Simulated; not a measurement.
All numbers below come from an electronic-structure code, DFT PBE, scalar-relativistic, plane waves, PAW. Settings: cutoff 420 eV, Γ-centred meshes spaced at most about 0.3 Å⁻¹, and about 0.25 Å⁻¹ or finer for metals (2π included), Gaussian smearing. No spin polarisation.

All energies are static (0 K, no zero-point motion).

Two relaxed structures of ZrTa₂N₄:

A. Space group Pmma (No. 51), orthorhombic, a = 10.704 Å, b = 3.090 Å, c = 5.194 Å. Zr has 6 N at 2.19–2.25 Å, 2 Zr at 3.09 Å and 6 Ta at 3.22–3.24 Å; around Ta on its first site lie 6 N at 2.13–2.17 Å, 2 Ta at 2.89 Å, 4 Ta at 3.09–3.15 Å and 4 Zr at 3.22 Å; Ta on its second site is surrounded by 6 N at 2.12–2.24 Å, 2 Ta at 2.89 Å, 4 Ta at 3.09–3.15 Å and 2 Zr at 3.24 Å; N on its first site is surrounded by 3 Ta at 2.12–2.13 Å, 1 Zr at 2.19 Å and 1 N at 2.51 Å; N on its second site has 3 Ta at 2.17–2.24 Å, 2 Zr at 2.25 Å and 1 N at 2.55 Å.

B. Space group Fd-3m (No. 227), cubic, a = 8.912 Å. Zr is surrounded by 4 N at 2.08 Å and 12 Ta at 3.69 Å; around Ta lie 6 N at 2.15 Å, 6 Ta at 3.15 Å, 6 Zr at 3.69 Å, 2 N at 3.71 Å and 6 N at 3.91 Å; around N lie 1 Zr at 2.08 Å and 3 Ta at 2.15 Å.

Question: Which is lower in energy, and by how much?

Answer: A is lower, by 16 meV/atom. A has space group Pmma (No. 51), 12.3 Å³/atom and no gap on its mesh; B has the spinel type, space group Fd-3m (No. 227), 12.6 Å³/atom and no gap. Counting N atoms around Ta and Zr (those within 1.25 times the shortest such distance or 1.15 times the sum of covalent radii, 1.27 where that leaves under three), A has Zr 6, Ta 6 and B has Zr 4, Ta 6. Both come from invented guesses. The lowest form computed isn't among them: it has space group P2/m (No. 10), 12.3 Å³/atom and lies 53 meV/atom below the best shown.

The k mesh leaves some 4 meV/atom of noise in the energy of each metallic cell. Spin–orbit coupling, which can matter for Ta, is left out. Cells relaxed within their symmetry can be saddle points. Some types were kept out of the candidates beforehand, so the set may lack a known form.
